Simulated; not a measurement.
# Two runs on SiPb

The cell was built from the zincblende type and relaxed in the same program; it needn't be a known or the stable phase. The listed cell was then made from it by scaling, straining or moving an atom.

First run: DFT, PBE, all-electron PAW with datasets made for the crystal, scalar-relativistic.

Command: `dft run input.yaml --threads 1 --pin off --max-ram 2048MiB --backend cpu --events-out ev --progress --plain --runs-dir out` The run took 4.5 s on 1 thread of AMD EPYC 9R45 96-Core Processor (Zen 5), with other jobs on the host, peak memory 0.53 GiB.

```yaml
crystal:
  lattice:
    - [0.0, 3.144189087, 3.144189087]
    - [3.144189087, 0.0, 3.144189087]
    - [3.144189087, 3.144189087, 0.0]
  atoms:
    - { symbol: Pb, position: [0.0110174672, 0.0110174672, 0.0110174672] }
    - { symbol: Si, position: [0.25, 0.25, 0.25] }
kpoints:
  mp_grid: { grid: [9, 9, 9] }
scf:
  occupations: { method: fermi_dirac, width: 0.03 }
hamiltonian:
  xc: pbe
  pseudopotentials: { kind: all_electron, datasets: crystal }
output:
  forces: true
  stress: true
  eigenvalues: true
  efg: { contact_densities: true }
```

Result: converged; pressure 0.25 GPa; largest force 0.937 eV/Å; no gap on the k mesh; 8 SCF iterations.

No spin–orbit coupling, which matters for the heavy atoms here.

The input is then changed:

```diff
@@ -10,5 +10,10 @@
   mp_grid: { grid: [9, 9, 9] }
 scf:
-  occupations: { method: fermi_dirac, width: 0.03 }
+  occupations: { method: fermi_dirac, width: 0.2 }
+  mixing:
+    preconditioner: kerker_dos
+    algorithm: broyden
+    beta: 0.1
+    ndim: 4
 hamiltonian:
   xc: pbe
```

Problem. What does the second run give?

Solution. It converged; energy at zero smearing +2.5 meV/atom from the first run; pressure 0.36 GPa; largest force 0.942 eV/Å; no gap on the k mesh; 14 SCF iterations.
